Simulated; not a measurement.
Level of theory: DFT PBE, scalar-relativistic, plane waves, PAW. Settings: cutoff 420 eV, Γ-centred meshes spaced at most about 0.3 Å⁻¹ (2π included), Gaussian smearing. No spin polarisation.

All energies are static (0 K, no zero-point motion).

Two forms of Mg2ZnS3 were relaxed alike.

A. Space group Cmc2_1 (No. 36), orthorhombic, a = 11.955 Å, b = 6.901 Å, c = 6.434 Å. Around Mg lie 4 S at 2.46–2.47 Å; Zn is surrounded by 4 S at 2.36–2.37 Å; S on a site of symmetry m has 2 Zn at 2.36–2.37 Å and 2 Mg at 2.46 Å; S on a site of symmetry 1 has 1 Zn at 2.37 Å and 3 Mg at 2.46–2.47 Å.

B. Space group P-3m1 (No. 164), trigonal, a = 3.673 Å, c = 8.977 Å. Mg is surrounded by 6 S at 2.61 Å; around Zn lie 6 S at 2.57 Å; around S on a site of symmetry 3m lie 3 Zn at 2.57 Å and 3 Mg at 2.61 Å; S on a site of symmetry -3m has 6 Mg at 2.61 Å.

Problem. Which would you expect to be lower, and how large is the difference?

Solution. A is lower, by 106 meV/atom. A has Mg and Zn ordered on wurtzite sites, space group Cmc2_1 (No. 36), 22.1 Å³/atom and a gap of 2.97 eV on its mesh; B has Mg and Zn ordered on rock salt sites, space group P-3m1 (No. 164), 17.5 Å³/atom and a gap of 1.57 eV. Counting S atoms around Mg and Zn (those within 1.25 times the shortest such distance or 1.15 times the sum of covalent radii, 1.27 where that leaves under three), A has Mg 4, Zn 4 and B has Mg 6, Zn 6. The lower one is the more open, so pressure narrows the difference. Both come from invented guesses.

Kohn–Sham gaps at this level usually fall short of measured ones. Cells relaxed within their symmetry can be saddle points.
